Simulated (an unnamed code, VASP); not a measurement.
**Ru (free-standing triangular Ru monolayer, spacing 2.603 A): VASP beside the unnamed code**

Aim: how closely do two programs agree when they are given the same cell, functional and k mesh? The cell is taken from a series of runs on this material, whose earlier steps may have relaxed, scaled, displaced or heated it; both programs get it as it stands.

Main program and level: unnamed code; plane waves, with VASP 6.6.1 beside it; PBE.

### Step 1. Starting point

The cell holds 1 atom: 1 Ru. Cell: a = 2.603 Å, b = 2.603 Å, c = 14.000 Å, α = 90.0°, β = 90.0°, γ = 120.0°. As first built, before any earlier steps moved the atoms or strained the cell (in the runner's words): model lattice. Vacuum lies along c.

### Step 2. The unnamed code: single point, PBE, pair 1

The unnamed code runs on its PAW soft_1 files.

With cell and atoms fixed, the geometry can't cause a difference; cores, projectors, grids and the points listed under the comparison can.

The input, input.yaml:

```yaml
crystal:
  lattice:
    - [2.603, 0.0, 0.0]
    - [-1.3015, 2.254264, 0.0]
    - [0.0, 0.0, 14.0]
  atoms:
    - { symbol: Ru, position: [0.0, 0.0, 0.5], spin: 0.45 }
magnetization:
  spin_polarized: true
kpoints:
  mp_grid: { grid: [26, 26, 1] }
hamiltonian:
  xc: pbe
  pseudopotentials: { kind: paw, paw: { folder: soft_1 } }
scf:
  occupations: { method: fermi_dirac, width: 0.05 }
  max_iter: 120
  convergence: { dr2_threshold: 1.0e-08 }
  lower_state_search: "off"
basis:
  ecutwfc: 420.0
output:
  stress: true
```

Launch:

```console
> dft run input.yaml --threads 1 --pin off --max-ram 2560MiB --backend cpu --events-out ev --progress --plain --runs-dir out
```

Numbers of over 12 decimals in the logs are rounded to 6 here.

Log:

```text
Warning: output.stress: scf.convergence.dr2_threshold = 1e-8 eV is looser than the 1e-10 eV advised for a printed stress (1e-10 eV for each atom of the cell: 1). What an SCF threshold leaves in a stress goes as its square root, and in the free energy as the threshold itself, and one threshold admits the most on a small cell: [figures from the program's tests cut] Set scf.convergence.dr2_threshold to 1e-10 eV or tighter. The threshold is an SCF's pass mark: one that does not reach it within its budget of iterations ends unconverged, or closes short of it on a stop that the run arms, and scf.convergence.dr2_threshold's page says what that costs each kind of run
Engine: dft, aarch64-unknown-linux-gnu
Pseudopotentials: kind: paw
Pseudopotential: Ru, paw, valence charge 16, recommended cutoff 420 eV (normal), soft_1/Ru.paw
Functional definition: PBE
  parameter kappa = 0.804
  parameter beta = 0.066725
  exchange = pbe_x(kappa = kappa, mu = beta*pi^2/3)
  correlation = pbe_c(beta = beta)
Crystal: 1 atoms, lattice volume = 82.150 Å³
Basis set: ecut = 420 eV, 1637 PW (Γ)
Bands: 13, of which v1, the nominal top of the filled ones, is band 8 counted from 1 (7 counted from 0)
Symmetry: 24 space group operations
Space group: P6/mmm (ITA 191), of the structure as read, at distance tolerance 4.3e-5 Å
Magnetic group: BNS 191.233 (UNI 1463), of the structure as read, at distance tolerance 4.3e-5 Å
k-points: 70 of 676
Non-local potential: Ru, projectors of the file, l = 0: 3, l = 1: 2, l = 2: 2, l = 3: 1
PAW form: soft (Blöchl's): semilocal exchange-correlation on the pseudo side does not see the compensation charge
PAW one-centre angular grid: Ru, 590 points (default); XC on 64 Gauss nodes
Initial density: superposition of atomic densities (neutral atoms: chi_scale 0, normalization atom)
Starting moments: Σ|m| = 0.45 μB on 1 of 1 site
Initial wavefunctions: pseudopotential atomic-orbital guess
Functional: x = pbe(κ = 0.804, μ = 0.219515), c = pbe(β = 0.066725)
SCF iter   1: F=—  HF=-5876.780731 eV  |F-HF|=—  |Δ(HF+E_count)|=         —  Δρ=2.38e-2 (↑2.38e-2 ↓1.90e-2)  dr2=1.40e0  dr2_m=2.36e-2  M=0.393 μB ∫|m|=0.393 μB  β_m=0.30  ethr=3.10e-3  ⟨swp⟩=6.7  Hψ=11436  notcnv=0
preconditioner: auto → LDOS  [metal: Δε(μ)=0.007 eV  Ē_g=7.856 eV  σ=0.050 eV  W_gap=0.04  n_scr=8 (ndim 8)  ℏωp=11.6 eV  f_vac=0.675  D(μ)=3.31/eV (n_scr^D=12)]
spin=Collinear: LDOS preconditioning applied to the charge; magnetization (m = ρ↑ − ρ↓) channel mixes plain (no charge-response kernel on spin).
SCF iter   2: F=—  HF=-5876.514034 eV  |F-HF|=—  |Δ(HF+E_count)|=   2.67e-1  Δρ=1.37e-2 (↑1.37e-2 ↓1.24e-2)  dr2=4.72e-1  dr2_m=1.66e-2  M=0.459 μB ∫|m|=0.459 μB  β_m=1.00  ethr=3.10e-3  ⟨swp⟩=3.0  Hψ=4232  notcnv=0  defer=12
SCF iter   3: F=—  HF=-5876.420623 eV  |F-HF|=—  |Δ(HF+E_count)|=   9.34e-2  Δρ=6.78e-3 (↑6.78e-3 ↓5.80e-3)  dr2=1.72e-2  dr2_m=1.91e-2  M=0.636 μB ∫|m|=0.636 μB  β_m=1.00  ethr=2.95e-3  ⟨swp⟩=2.1  Hψ=3077  notcnv=0  defer=12
SCF iter   4: F=—  HF=-5876.460047 eV  |F-HF|=—  |Δ(HF+E_count)|=   3.94e-2  Δρ=4.73e-3 (↑2.53e-3 ↓4.73e-3)  dr2=6.55e-3  dr2_m=8.90e-3  M=0.782 μB ∫|m|=0.783 μB  β_m=1.00  ethr=1.07e-4  ⟨swp⟩=2.7  Hψ=4445  notcnv=0  defer=16
SCF iter   5: F=—  HF=-5876.468881 eV  |F-HF|=—  |Δ(HF+E_count)|=   8.83e-3  Δρ=3.08e-3 (↑3.07e-3 ↓3.08e-3)  dr2=2.56e-3  dr2_m=5.00e-3  M=0.891 μB ∫|m|=0.892 μB  β_m=1.00  ethr=4.10e-5  ⟨swp⟩=2.7  Hψ=3661  notcnv=0  defer=17
SCF iter   6: F=—  HF=-5876.474235 eV  |F-HF|=—  |Δ(HF+E_count)|=   5.35e-3  Δρ=2.69e-3 (↑2.69e-3 ↓2.31e-3)  dr2=2.27e-3  dr2_m=2.93e-3  M=0.971 μB ∫|m|=0.972 μB  β_m=1.00  ethr=1.60e-5  ⟨swp⟩=2.5  Hψ=2709  notcnv=0  defer=17
SCF iter   7: F=—  HF=-5876.478210 eV  |F-HF|=—  |Δ(HF+E_count)|=   3.98e-3  Δρ=1.60e-3 (↑1.60e-3 ↓1.44e-3)  dr2=1.38e-4  dr2_m=1.65e-3  M=1.031 μB ∫|m|=1.032 μB  β_m=0.30  ethr=1.42e-5  ⟨swp⟩=2.1  Hψ=3112  notcnv=0  defer=17
Mixer restart at iter 7: flushing history
spin-set hold released at iteration 7 (site moments contracting): the magnetisation degrees of freedom join the quasi-Newton model from the next iteration; the mixer history was flushed
SCF iter   8: F=—  HF=-5876.481297 eV  |F-HF|=—  |Δ(HF+E_count)|=   3.09e-3  Δρ=1.72e-3 (↑1.72e-3 ↓1.52e-3)  dr2=1.09e-4  dr2_m=1.91e-3  M=1.052 μB ∫|m|=1.053 μB  β_m=0.41  ethr=8.64e-7  ⟨swp⟩=2.5  Hψ=2795  notcnv=0  defer=17
SCF iter   9: F=—  HF=-5876.486395 eV  |F-HF|=—  |Δ(HF+E_count)|=   5.10e-3  Δρ=1.55e-3 (↑1.55e-3 ↓1.32e-3)  dr2=9.21e-5  dr2_m=1.50e-3  M=1.128 μB ∫|m|=1.129 μB  β_m=0.58  ethr=6.79e-7  ⟨swp⟩=2.8  Hψ=3800  notcnv=0  defer=17
SCF iter  10: F=—  HF=-5876.488579 eV  |F-HF|=—  |Δ(HF+E_count)|=   2.18e-3  Δρ=6.43e-4 (↑6.43e-4 ↓4.85e-4)  dr2=9.19e-5  dr2_m=2.26e-4  M=1.219 μB ∫|m|=1.220 μB  β_m=0.69  ethr=5.76e-7  ⟨swp⟩=2.9  Hψ=3783  notcnv=0  defer=17
SCF iter  11: F=—  HF=-5876.488963 eV  |F-HF|=—  |Δ(HF+E_count)|=   3.84e-4  Δρ=1.23e-4 (↑1.07e-4 ↓1.23e-4)  dr2=5.55e-6  dr2_m=7.96e-6  M=1.274 μB ∫|m|=1.275 μB  β_m=0.84  ethr=5.75e-7  ⟨swp⟩=2.6  Hψ=3631  notcnv=0  defer=17
SCF iter  12: F=—  HF=-5876.488974 eV  |F-HF|=—  |Δ(HF+E_count)|=   1.10e-5  Δρ=4.47e-5 (↑4.47e-5 ↓4.27e-5)  dr2=7.56e-7  dr2_m=1.24e-6  M=1.277 μB ∫|m|=1.279 μB  β_m=0.92  ethr=3.47e-8  ⟨swp⟩=2.1  Hψ=2714  notcnv=0  defer=17
SCF iter  13: F=—  HF=-5876.488976 eV  |F-HF|=—  |Δ(HF+E_count)|=   2.41e-6  Δρ=1.09e-5 (↑1.09e-5 ↓5.35e-6)  dr2=7.65e-8  dr2_m=3.72e-8  M=1.280 μB ∫|m|=1.281 μB  β_m=0.91  ethr=4.73e-9  ⟨swp⟩=2.4  Hψ=3097  notcnv=0  defer=17
SCF iter  14: F=—  HF=-5876.488976 eV  |F-HF|=—  |Δ(HF+E_count)|=   7.16e-8  Δρ=3.75e-6 (↑1.47e-6 ↓3.75e-6)  dr2=1.24e-8  dr2_m=2.16e-9  M=1.280 μB ∫|m|=1.281 μB  β_m=0.83  ethr=4.78e-10  ⟨swp⟩=2.5  Hψ=3146  notcnv=0  defer=17
SCF iter  15: F=-5876.488977 eV  HF=-5876.488977 eV  |F-HF|=4.76e-10  |Δ(HF+E_count)|=   8.16e-9  Δρ=4.85e-7 (↑4.07e-7 ↓4.85e-7)  dr2=1.90e-10  dr2_m=1.04e-10  M=1.279 μB ∫|m|=1.280 μB  ethr=6.25e-11  ⟨swp⟩=4.8  Hψ=5599  notcnv=0
SCF 1 converged in 15 iterations: F = -5876.488977 eV  dr2 = 1.90e-10
  greatest PAW one-centre occupation: 1.000 electrons in one spin orbital (limit 2), on the Ru atom at site 0 (counted from 0), in its partial waves of l = 0
SCF converged after 15 iterations
Magnetization: 1.2794 μB (8.6397 up, 7.3603 down)
Absolute magnetization: 1.2804 μB (∫|ρ↑−ρ↓|, with the PAW one-centre terms)
Spin contamination: 0.0027 ħ² per cell (⟨S²⟩ above its minimum at these occupations)
Per-site moments (μB) at R_I (Å): [(1.051303, 1.073737)]
Free energy (F): -5876.488977 eV
Harris-Foulkes:  -5876.488977 eV  (|F-HF|=4.76e-10)
Internal energy: -5876.472161 eV  (E = F + TS)
E sigma→0 (E₀):  -5876.480569 eV
Entropy (-TS):   -0.016815 eV (-16.815 meV/atom)
Fermi energy:    -0.672565 eV
--- Per-component energies (eV) ---
  E_band       = -427.257503
  E_kinetic    = 455.548791
  E_local      = -8600.422327  (includes V_loc(G=0)·N_el)
  E_nonlocal   = 416.561525
  E_hartree    = 3899.524578
  E_xc         = -166.826824
  E_vxc        = -210.577832  (∫ρ·V_xc dr)
  E_paw        = -3502.486343  (= ΣΔE_a)
  E_vpaw       = -287.418520  (= ΣTr[D̂ρ^β])
  E_aug_tail   = 0.000659  (compensation charges beyond the density's cutoff)
  E_ewald      = 1621.627780
  E_smearing   = -0.016815  (= −TS)
  E_closure    = -0.000000  (closes the sum)
  Σ components = -5876.488977   (vs F -5876.488977, Δ=0.00e0)
--- Stress (GPa, compression-positive) ---
       -2.797388      -0.000000       0.000000
       -0.000000      -2.797388       0.000000
        0.000000       0.000000      -0.001112
  P = ⅓ Tr σ = -1.8653 GPa (-18.653 kbar)
```

It took 8.2 s on 1 thread of Arm Neoverse V2, shared host; peak memory 0.37 GiB.

In the SCF lines HF is the Harris–Foulkes energy and dr2 the Hartree energy of the density residual, in eV; the loop may stop once dr2 is under the threshold and the program's other checks hold. Hψ counts applications of the Hamiltonian.

### Step 3. VASP: single point, PBE, pair 1

The same cell, functional, mesh and smearing now go to VASP, with its own data sets.

Lines of VASP's logs that name or quote its potential files are left out.

The input, INCAR:

```
SYSTEM = Ru
PREC = Accurate
ENCUT = 500
EDIFF = 1E-06
NELM = 200
ISMEAR = -1
SIGMA = 0.05
LREAL = .FALSE.
ALGO = Normal
GGA = PE
NBANDS = 14
ISPIN = 2
MAGMOM = 1.05
LASPH = .TRUE.
LMAXMIX = 4
LORBIT = 11
LWAVE = .FALSE.
LCHARG = .FALSE.
ISIF = 2
GGA_COMPAT = .FALSE.
KPAR = 2
```

The input, POSCAR:

```
Ru
1.0
    2.6030000000      0.0000000000      0.0000000000
   -1.3015000000      2.2542640000      0.0000000000
    0.0000000000      0.0000000000     14.0000000000
Ru
1
Direct
    0.0000000000      0.0000000000      0.5000000000
```

The input, KPOINTS:

```
Automatic mesh
0
Gamma
26 26 1
0 0 0
```

Potentials, in the order of the species: Ru_pv (PBE family, release 64).

Launch:

```console
> mpirun -np 2 vasp_std
```

Log:

```text
[banner, memory and clock lines left out]
running    2 mpi-ranks, on    1 nodes
 distrk:  each k-point on    1 cores,    2 groups
 distr:  one band on    1 cores,    1 groups

 POSCAR found type information on POSCAR Ru
 POSCAR found :  1 types and       1 ions
 LDA part: xc-table for (Slater+PW92), standard interpolation
 POSCAR, INCAR and KPOINTS ok, starting setup
 FFT: planning ... GRIDC
 FFT: planning ... GRID_SOFT
 FFT: planning ... GRID
 WAVECAR not read
 entering main loop
       N       E                     dE             d eps       ncg     rms          rms(c)
DAV:   1     0.684438529787E+02    0.68444E+02   -0.79657E+03  5080   0.757E+02
DAV:   2    -0.615593891511E+01   -0.74600E+02   -0.69866E+02  4544   0.206E+02
DAV:   3    -0.726795158628E+01   -0.11120E+01   -0.10940E+01  4574   0.265E+01
DAV:   4    -0.728665213762E+01   -0.18701E-01   -0.18693E-01  5728   0.295E+00
DAV:   5    -0.728684319538E+01   -0.19106E-03   -0.19097E-03  4878   0.245E-01    0.785E+00
DAV:   6    -0.699590088345E+01    0.29094E+00   -0.11187E+00  4430   0.991E+00    0.286E+00
DAV:   7    -0.699529590114E+01    0.60498E-03   -0.75330E-02  4240   0.208E+00    0.161E+00
DAV:   8    -0.698866727345E+01    0.66286E-02   -0.85939E-03  4366   0.719E-01    0.774E-01
DAV:   9    -0.697537614419E+01    0.13291E-01   -0.24368E-03  4372   0.352E-01    0.277E-01
DAV:  10    -0.697307370411E+01    0.23024E-02   -0.44774E-03  4508   0.262E-01    0.152E-01
DAV:  11    -0.697778138086E+01   -0.47077E-02   -0.35755E-04  4366   0.126E-01    0.120E-01
DAV:  12    -0.698664743621E+01   -0.88661E-02   -0.11273E-03  4184   0.130E-01    0.800E-02
DAV:  13    -0.699219837833E+01   -0.55509E-02   -0.69857E-04  4394   0.120E-01    0.443E-02
DAV:  14    -0.699246870136E+01   -0.27032E-03   -0.30735E-05  4166   0.283E-02    0.264E-02
DAV:  15    -0.699267083858E+01   -0.20214E-03   -0.39333E-05  4154   0.336E-02    0.105E-02
DAV:  16    -0.699271738964E+01   -0.46551E-04   -0.21275E-05  4274   0.217E-02    0.511E-03
DAV:  17    -0.699284801021E+01   -0.13062E-03   -0.99786E-06  4074   0.100E-02    0.303E-03
DAV:  18    -0.699292823605E+01   -0.80226E-04   -0.68102E-06  4066   0.683E-03    0.178E-03
DAV:  19    -0.699295569189E+01   -0.27456E-04   -0.74110E-07  3786   0.267E-03    0.113E-03
DAV:  20    -0.699296738728E+01   -0.11695E-04   -0.26657E-07  3414   0.176E-03    0.640E-04
DAV:  21    -0.699297249059E+01   -0.51033E-05   -0.11494E-07  3086   0.112E-03    0.472E-04
DAV:  22    -0.699297362859E+01   -0.11380E-05   -0.35908E-08  3122   0.774E-04    0.303E-04
DAV:  23    -0.699297343001E+01    0.19858E-06   -0.15084E-08  3156   0.605E-04
   1 F= -.69929734E+01 E0= -.69845345E+01  d E =-.168779E-01  mag=     1.2784
```

OUTCAR, selected parts (step 3):

```text
ion  position               nearest neighbor table
   1  0.000  0.000  0.500-

  LATTYP: Found a hexagonal cell.
 ALAT       =     2.6030000000
 C/A-ratio  =     5.3784095275

 Subroutine GETGRP returns: Found 24 space group operations
 (whereof 24 operations were pure point group operations)

The static configuration has the point symmetry D_6h.

 Found     70 irreducible k-points:

   k-points           NKPTS =     70   k-points in BZ     NKDIM =     70   number of bands    NBANDS=     14

   dimension x,y,z NGX =    20 NGY =   20 NGZ =  108
   dimension x,y,z NGXF=    40 NGYF=   40 NGZF=  216

   ENCUT  =  500.0 eV  36.75 Ry    6.06 a.u.   4.75  4.75 25.53*2*pi/ulx,y,z

   NELECT =      14.0000    total number of electrons

 k-points in reciprocal lattice and weights: Automatic mesh
   0.00000000  0.00000000  0.00000000       0.001
   0.03846154  0.00000000  0.00000000       0.009
   0.07692308  0.00000000  0.00000000       0.009
   0.11538462 -0.00000000  0.00000000       0.009
   0.15384615 -0.00000000  0.00000000       0.009
   0.19230769 -0.00000000  0.00000000       0.009
   0.23076923 -0.00000000  0.00000000       0.009
   0.26923077 -0.00000000  0.00000000       0.009
   0.30769231 -0.00000000  0.00000000       0.009
[...]
0.30769231  0.30769231  0.00000000       0.009
   0.34615385  0.30769231  0.00000000       0.009

 average (electrostatic) potential at core
       1 -81.9252

 E-fermi :  -2.4096

 spin component 1
 k-point     1 :       0.0000    0.0000    0.0000
  band No.  band energies     occupation
    ...
      3     -44.7649      1.00000
      4      -8.0733      1.00000
      5      -4.8790      1.00000
      6      -4.4255      1.00000
      7      -4.4255      1.00000
      8      -1.7729      0.00000
      9      -1.7729      0.00000
     10      -1.4902      0.00000
     11       2.6467      0.00000
     12       3.5530      0.00000
    ...

 k-point     2 :       0.0385    0.0000    0.0000
  band No.  band energies     occupation
    ...
      3     -44.7685      1.00000
      4      -8.0072      1.00000
      5      -4.8538      1.00000
      6      -4.4659      1.00000
      7      -4.3762      1.00000
      8      -2.1527      0.00583
      9      -1.7859      0.00000
     10      -1.1139      0.00000
     11       2.6887      0.00000
     12       3.6082      0.00000
    ...

 k-point     3 :       0.0769    0.0000    0.0000
  band No.  band energies     occupation
    ...
      4      -7.8145      1.00000
      5      -4.7790      1.00000
      6      -4.5769      1.00000
      7      -4.2293      1.00000
      8      -2.6449      0.99104
      9      -1.8239      0.00001
     10      -0.6274      0.00000
     11       2.8148      0.00000
     12       3.7714      0.00000
     13       4.5371      0.00000
    ...

 k-point     4 :       0.1154   -0.0000    0.0000
  band No.  band energies     occupation
    ...
      4      -7.5158      1.00000
      5      -4.7349      1.00000
      6      -4.6487      1.00000
      7      -3.9887      1.00000
      8      -3.1374      1.00000
      9      -1.8843      0.00003
     10      -0.1303      0.00000
     11       3.0248      0.00000
     12       4.0361      0.00000
     13       4.7421      0.00000
    ...

 k-point     5 :       0.1538   -0.0000    0.0000
  band No.  band energies     occupation
    ...
      4      -7.1603      1.00000
      5      -4.8660      1.00000
      6      -4.4771      1.00000
      7      -3.6608      1.00000
      8      -3.6170      1.00000
      9      -1.9627      0.00013
     10       0.3819      0.00000
     11       3.3185      0.00000
     12       4.3941      0.00000
     13       5.0289      0.00000
    ...

 k-point     6 :       0.1923   -0.0000    0.0000
  band No.  band energies     occupation
    ...
      4      -6.8547      1.00000
      5      -4.8707      1.00000
      6      -4.2484      1.00000
      7      -4.0737      1.00000
      8      -3.2554      1.00000
      9      -2.0540      0.00081
     10       0.9187      0.00000
     11       3.6959      0.00000
     12       4.8372      0.00000
     13       5.3974      0.00000
    ...

  Total       -1.4322866     -1.4322865     -0.0090241      0.0000000      0.0000000      0.0000000
  in kB      -27.9340267    -27.9340235     -0.1759979      0.0000000      0.0000000      0.0000000
  external PRESSURE =     -18.6813494 kB  Pullay stress =       0.0000000 kB

  energy-cutoff  :      500.00
  volume of cell :       82.15
      direct lattice vectors                 reciprocal lattice vectors
     2.603000000  0.000000000  0.000000000     0.384172109  0.221801883  0.000000000
    -1.301500000  2.254264000  0.000000000     0.000000000  0.443603766  0.000000000
     0.000000000  0.000000000 14.000000000     0.000000000  0.000000000  0.071428571

 POSITION                                       TOTAL-FORCE (eV/Angst)
 -----------------------------------------------------------------------------------
      0.00000      0.00000      7.00000        -0.000000      0.000000      0.000000
 -----------------------------------------------------------------------------------
    total drift:                                0.000000      0.000000      0.000000

  FREE ENERGIE OF THE ION-ELECTRON SYSTEM (eV)
  ---------------------------------------------------
  free  energy   TOTEN  =        -6.9929734300 eV

  energy  without entropy=       -6.9760954870  energy(sigma->0) =       -6.98453446

 total charge
# of ion       s       p       d       tot
------------------------------------------
    1        0.395   6.167   5.919  12.481

 magnetization (x)
# of ion       s       p       d       tot
------------------------------------------
    1        0.043   0.010   1.070   1.123

[... 6 further parts left out ...]
```

### Step 4. Differences

Known differences besides the potentials themselves: VASP starts from the moments at which the unnamed code ended; the data sets hold 16 valence electrons in the unnamed code (on its PAW soft_1 files) and 14 in VASP; the cutoff is 420 eV in the unnamed code and 500 eV in VASP; site moments are counted in spheres of each program's own size. Total energies have different zeros and are not compared.

Compared:

```
          quantity  unnamed  VASP  difference
    pressure (GPa)   -1.87  -1.87        0.00
 total moment (μB)    1.28   1.28        0.00
moment on Ru1 (μB)    1.05   1.12       -0.07
```

Where the cell holds vacuum, a pressure given here is an average over it and none of the material.

### Step 5. The unnamed code: single point, PBE, pair 2

A single point takes one fixed geometry, so differences don't come from the geometry; what else differs is listed under the comparison.

The cell is taken from a series of runs on this material, whose earlier steps may have relaxed, scaled, displaced or heated it; both programs get it as it stands.

input.yaml, the sections that differ from step 2:

```yaml
crystal:
  lattice:
    - [2.69256414, 0.0, 0.0]
    - [-1.34628207, 2.33182881, 0.0]
    - [0.0, 0.0, 14.0]
  atoms:
    - { symbol: Ru, position: [0.0, 0.0, 0.5], spin: 1.5 }
# magnetization, kpoints, hamiltonian, scf, basis, output: as in step 2
```

Launch:

```console
> dft run input.yaml --threads 1 --pin off --max-ram 2560MiB --backend cpu --events-out ev --progress --plain --runs-dir out
```

Log:

```text
[...]
Internal energy: -5876.324546 eV  (E = F + TS)
E sigma→0 (E₀):  -5876.332450 eV
Entropy (-TS):   -0.015808 eV (-15.808 meV/atom)
Fermi energy:    -0.853996 eV
[...]
--- Stress (GPa, compression-positive) ---
       -5.176722       0.000000       0.000000
        0.000000      -5.176722       0.000000
        0.000000       0.000000      -0.001044
  P = ⅓ Tr σ = -3.4515 GPa (-34.515 kbar)
[key lines of the parts left out:]
SCF converged after 13 iterations
Magnetization: 1.6796 μB (8.8398 up, 7.1602 down)
Free energy (F): -5876.340354 eV
```

Elapsed: 7.4 s, on 1 thread of Arm Neoverse V2, shared host; peak memory 0.38 GiB.

(Part 1 of 2 ends here.)

[Lines on the potential files, build, host, timing and source positions are cut from VASP's logs without a mark.]

[Logs are printed without paths, hosts, clocks, repeated set-up lines and the standing remarks that a program may print on its own settings, such as how far it seeks lower states.]

[Hosts, paths, dates, database ids (printed as entryN), source tags and the programs' standing remarks are cut or masked in the printed files.]

[VASP runs that did not converge can be left out without a line of their own.]
